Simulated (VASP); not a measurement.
# CdTe (F-43m) in VASP: notebook, part 2 of 3

VASP 6.6.1. Earlier steps stand in the parts before.

## 3. Single point, PBE

This run uses another cell than the first one, of 36.25 Å³/atom.

File INCAR:

```
SYSTEM = CdTe
  PREC = Accurate
  ENCUT = 500
  EDIFF = 1E-6
  ISMEAR = 0
  SIGMA = 0.02
  LREAL = .FALSE.
  LASPH = .TRUE.
  NELM = 120
  ALGO = Normal
  ISIF = 2
  LWAVE = .FALSE.
  LCHARG = .FALSE.
  GGA = PE
  NBANDS = 16
  GGA_COMPAT = .FALSE.
```

File KPOINTS:

```
Automatic mesh
0
G
  10 10 10
  0 0 0
```

File POSCAR:

```
CdTe
1.0
    0.0000000000      3.3095031392      3.3095031392
    3.3095031392      0.0000000000      3.3095031392
    3.3095031392      3.3095031392      0.0000000000
Cd Te
1 1
Direct
    0.0000000000      0.0000000000      0.0000000000
    0.2500000000      0.2500000000      0.2500000000
```

Potentials or basis: VASP PAW PBE potentials, release 64 (Cd, Te).

Command:

```
> cat potpaw_PBE.64/Cd/POTCAR potpaw_PBE.64/Te/POTCAR > POTCAR
> mpirun -np 1 vasp_std > vasp.out
```

OUTCAR:

```text
SYSTEM = CdTe
   PREC = Accurate
   ENCUT = 500
   EDIFF = 1E-6
   ISMEAR = 0
   LREAL = .FALSE.
   LASPH = .TRUE.
   NELM = 120
   ISIF = 2
   GGA = PE

 ion  position               nearest neighbor table
   1  0.000  0.000  0.000-   2 2.87   2 2.87   2 2.87   2 2.87
   2  0.250  0.250  0.250-   1 2.87   1 2.87   1 2.87   1 2.87

  LATTYP: Found a face centered cubic cell.
 ALAT       =     6.6190062784

  Lattice vectors:

 A1 = (   0.0000000000,   3.3095031392,   3.3095031392)
 A2 = (   3.3095031392,   0.0000000000,   3.3095031392)
 A3 = (   3.3095031392,   3.3095031392,   0.0000000000)

Analysis of symmetry for initial positions (statically):
=====================================================================
 Subroutine PRICEL returns:
 Original cell was already a primitive cell.

 Routine SETGRP: Setting up the symmetry group for a
 face centered cubic supercell.

 Subroutine GETGRP returns: Found 24 space group operations
 (whereof 24 operations were pure point group operations)
 out of a pool of 48 trial point group operations.

The static configuration has the point symmetry T_d .

Analysis of symmetry for dynamics (positions and initial velocities):
=====================================================================
 Subroutine PRICEL returns:
 Original cell was already a primitive cell.

 Routine SETGRP: Setting up the symmetry group for a
 face centered cubic supercell.

 Subroutine GETGRP returns: Found 24 space group operations
 (whereof 24 operations were pure point group operations)
 out of a pool of 48 trial point group operations.

The dynamic configuration has the point symmetry T_d .

 Subroutine INISYM returns: Found 24 space group operations
 (whereof 24 operations are pure point group operations),
 and found     1 'primitive' translations

----------------------------------------------------------------------------------------

                                     Primitive cell

  volume of cell :      72.4967

  direct lattice vectors                    reciprocal lattice vectors
     0.000000000  3.309503139  3.309503139    -0.151080080  0.151080080  0.151080080
     3.309503139  0.000000000  3.309503139     0.151080080 -0.151080080  0.151080080
     3.309503139  3.309503139  0.000000000     0.151080080  0.151080080 -0.151080080

  length of vectors
     4.680344224  4.680344224  4.680344224     0.261678375  0.261678375  0.261678375

  position of ions in fractional coordinates (direct lattice)
     0.000000000  0.000000000  0.000000000
     0.250000000  0.250000000  0.250000000

  ion indices of the primitive-cell ions
   primitive index   ion index
                 1           1
                 2           2

----------------------------------------------------------------------------------------

 KPOINTS: Automatic mesh

Automatic generation of k-mesh.
 Grid dimensions read from file:
 generate k-points for:   10   10   10

 Generating k-lattice:

  Cartesian coordinates                     Fractional coordinates (reciprocal lattice)
    -0.015108008  0.015108008  0.015108008     0.100000000  0.000000000  0.000000000
     0.015108008 -0.015108008  0.015108008     0.000000000  0.100000000  0.000000000
     0.015108008  0.015108008 -0.015108008     0.000000000  0.000000000  0.100000000

  Length of vectors
     0.026167838  0.026167838  0.026167838

  Shift w.r.t. Gamma in fractional coordinates (k-lattice)
     0.000000000  0.000000000  0.000000000

 Subroutine IBZKPT returns following result:
 ===========================================

 Found     47 irreducible k-points:

 Following reciprocal coordinates:
            Coordinates               Weight
  0.000000  0.000000  0.000000      1.000000
  0.100000  0.000000  0.000000      8.000000
  0.200000  0.000000  0.000000      8.000000
  0.300000  0.000000  0.000000      8.000000
  0.400000  0.000000  0.000000      8.000000
  0.500000  0.000000  0.000000      4.000000
[... 16 lines left out ...]
  0.300000  0.300000  0.000000      6.000000
  0.400000  0.300000  0.000000     24.000000
 [... further k-points ...]
   k-points           NKPTS =     47   k-points in BZ     NKDIM =     47   number of bands    NBANDS=     16
   number of dos      NEDOS =    301   number of ions     NIONS =      2
   total plane-waves  NPLWV =  46656
   dimension x,y,z NGX =    36 NGY =   36 NGZ =   36
   dimension x,y,z NGXF=    72 NGYF=   72 NGZF=   72
   ions per type =               1   1
   NGX,Y,Z   is equivalent  to a cutoff of  12.79, 12.79, 12.79 a.u.
   NGXF,Y,Z  is equivalent  to a cutoff of  25.57, 25.57, 25.57 a.u.
 SYSTEM =  CdTe
   PREC   = accura    normal or accurate (medium, high low for compatibility)
   ISTART =      0    job   : 0-new  1-cont  2-samecut
   ICHARG =      2    charge: 1-file 2-atom 10-const
   ISPIN  =      1    spin polarized calculation?
   LNONCOLLINEAR =      F non collinear calculations
   LSORBIT =      F    spin-orbit coupling
   LASPH  =      T    aspherical Exc in radial PAW
   ENCUT  =  500.0 eV  36.75 Ry    6.06 a.u.   8.53  8.53  8.53*2*pi/ulx,y,z
   NELM   =    120;   NELMIN=  2; NELMDL= -5     # of ELM steps
   EDIFF  = 0.1E-05   stopping-criterion for ELM
   LREAL  =      F    real-space projection
   EDIFFG = 0.1E-04   stopping-criterion for IOM
   NSW    =      0    number of steps for IOM
   IBRION =     -1    ionic relax: 0-MD 1-quasi-New 2-CG
   NFREE  =      0    steps in history (QN), initial steepest desc. (CG)
   ISIF   =      2    stress and relaxation
   ISYM   =      2    0-nonsym 1-usesym 2-fastsym
   POTIM  = 0.5000    time-step for ionic-motion
   TEBEG  =    0.0;   TEEND  =   0.0 temperature during run
   PSTRESS=    0.0 pullay stress
   NELECT =      18.0000    total number of electrons
   NUPDOWN=      -1.0000    fix difference up-down
   EMIN   =  10.00;   EMAX   =-10.00  energy-range for DOS
   EFERMI =   0.00;   METHOD = LEGACY
   ISMEAR =     0;   SIGMA  =   0.02  broadening in eV -4-tet -1-fermi 0-gaus
   EFERMI_NEDOS =   21; number of points for ismear=-14 and -15
   IALGO  =     38    algorithm
   IMIX   =      4    mixing-type and parameters
     AMIX     =   0.40;   BMIX     =  1.00
     AMIX_MAG =   1.60;   BMIX_MAG =  1.00
  volume/ion in A,a.u.               =      36.25       244.62
  Fermi-wavevector in a.u.,A,eV,Ry     =   1.028947  1.944427 14.404913  1.058731
  Thomas-Fermi vector in A             =   2.162969
   LORBIT       =      0    0 simple, 1 ext, 2 COOP (PROOUT), +10 PAW based schemes
   GGA     = PE    functional components
   LHFCALC =     F    Hartree Fock is set to
   AEXX    =    0.0000 exact exchange contribution
   IVDW    =     0    specifies the selected vdW correction
   LEPSILON=     F    determine dielectric tensor
   LRPA    =     F    only Hartree local field effects (RPA)
 non-spin polarized calculation
 Gauss-broadening in eV      SIGMA  =   0.02
  energy-cutoff  :      500.00
  volume of cell :       72.50
 maximum number of plane-waves:      1856
 NGX is ok and might be reduce to    36

 number of electron      18.0000006 magnetization

 Free energy of the ion-electron system (eV)
  ---------------------------------------------------
  ext. energy  EPLUGINS =         0.00000000
  ---------------------------------------------------
  free energy    TOTEN  =        -4.81279419 eV

  energy without entropy =       -4.81279419  energy(sigma->0) =       -4.81279419

 E-fermi :   1.9025     XC(G=0):  -8.3079

 val. band max:        1.7933553917   @ k =   0.0000   0.0000   0.0000
 cond. band min:       2.3755249440   @ k =   0.0000   0.0000   0.0000
 fundamental gap:      0.5821695522
 Fermi energy:         1.9025410480

 k-point     1 :       0.0000    0.0000    0.0000
  band No.  band energies     occupation
      1      -9.0389      2.00000
      2      -6.2939      2.00000
      3      -6.2939      2.00000
      4      -6.2939      2.00000
      5      -6.0774      2.00000
      6      -6.0774      2.00000
[... 8 lines left out ...]
     15      11.0399      0.00000
     16      11.0399      0.00000
[... 419 lines left out ...]
 k-point    24 :       0.4000    0.3000    0.0000
  band No.  band energies     occupation
      1      -8.6789      2.00000
      2      -6.1986      2.00000
      3      -6.1924      2.00000
      4      -6.1364      2.00000
      5      -6.0583      2.00000
      6      -5.8417      2.00000
[... 8 lines left out ...]
     15      12.1613      0.00000
     16      13.2127      0.00000

 [... further k-points ...]

------------------------ aborting loop because EDIFF is reached ----------------------------------------

  FORCE on cell =-STRESS in cart. coord.  units (eV):
  Direction    XX          YY          ZZ          XY          YZ          ZX
  --------------------------------------------------------------------------------------
  -------------------------------------------------------------------------------------
  Total        0.0452546      0.0452546      0.0452546      0.0000000      0.0000000     -0.0000000
  in kB        1.0001266      1.0001266      1.0001266      0.0000000      0.0000000     -0.0000000
  external PRESSURE =       1.0001266 kB  Pullay stress =       0.0000000 kB

 VOLUME and BASIS-vectors are now :
 -----------------------------------------------------------------------------
  energy-cutoff  :      500.00
  volume of cell :       72.50
      direct lattice vectors                 reciprocal lattice vectors
     0.000000000  3.309503139  3.309503139    -0.151080080  0.151080080  0.151080080
     3.309503139  0.000000000  3.309503139     0.151080080 -0.151080080  0.151080080
     3.309503139  3.309503139  0.000000000     0.151080080  0.151080080 -0.151080080

 POSITION                                       TOTAL-FORCE (eV/Angst)
 -----------------------------------------------------------------------------------
      0.00000      0.00000      0.00000         0.000000     -0.000000      0.000000
      1.65475      1.65475      1.65475        -0.000000      0.000000     -0.000000
 -----------------------------------------------------------------------------------
    total drift:                                0.000000      0.000000     -0.000000

  FREE ENERGIE OF THE ION-ELECTRON SYSTEM (eV)
  ---------------------------------------------------
  free  energy   TOTEN  =        -4.8127941869 eV

  energy  without entropy=       -4.8127941869  energy(sigma->0) =       -4.81279419
```

OSZICAR:

```text
N       E                     dE             d eps       ncg     rms          rms(c)
DAV:   1     0.969615750960E+02    0.96962E+02   -0.81278E+03  1528   0.939E+02
DAV:   2    -0.147042246993E+01   -0.98432E+02   -0.93925E+02  1832   0.231E+02
DAV:   3    -0.501263575218E+01   -0.35422E+01   -0.35375E+01  1792   0.453E+01
DAV:   4    -0.504703688528E+01   -0.34401E-01   -0.34399E-01  2272   0.393E+00
DAV:   5    -0.504711678459E+01   -0.79899E-04   -0.79899E-04  1888   0.180E-01    0.493E+00
DAV:   6    -0.482625795039E+01    0.22086E+00   -0.37680E-01  1768   0.697E+00    0.414E+00
DAV:   7    -0.481139412309E+01    0.14864E-01   -0.10106E-01  1800   0.202E+00    0.163E+00
DAV:   8    -0.481234842916E+01   -0.95431E-03   -0.97105E-03  1664   0.110E+00    0.438E-01
DAV:   9    -0.481269821087E+01   -0.34978E-03   -0.97300E-04  1832   0.309E-01    0.938E-02
DAV:  10    -0.481275270075E+01   -0.54490E-04   -0.10650E-04  1928   0.100E-01    0.546E-02
DAV:  11    -0.481279505252E+01   -0.42352E-04   -0.81077E-05  1808   0.527E-02    0.366E-02
DAV:  12    -0.481279418691E+01    0.86561E-06   -0.30997E-06  1832   0.127E-02
   1 F= -.48127942E+01 E0= -.48127942E+01  d E =-.385428E-17
```

It took 37 s on 1 thread of Intel Xeon 8481C, shared host; peak memory 0.23 GiB.

What came out:

* Free energy: -4.8128 eV
* Pressure: 0.1 GPa
* Band gap on the k mesh: 0.58 eV

Caveat: semilocal functionals underestimate gaps, and a narrow one can read as zero; spin-orbit coupling is left out, which moves the levels of the heavy elements.

[end of part 2 of 3]
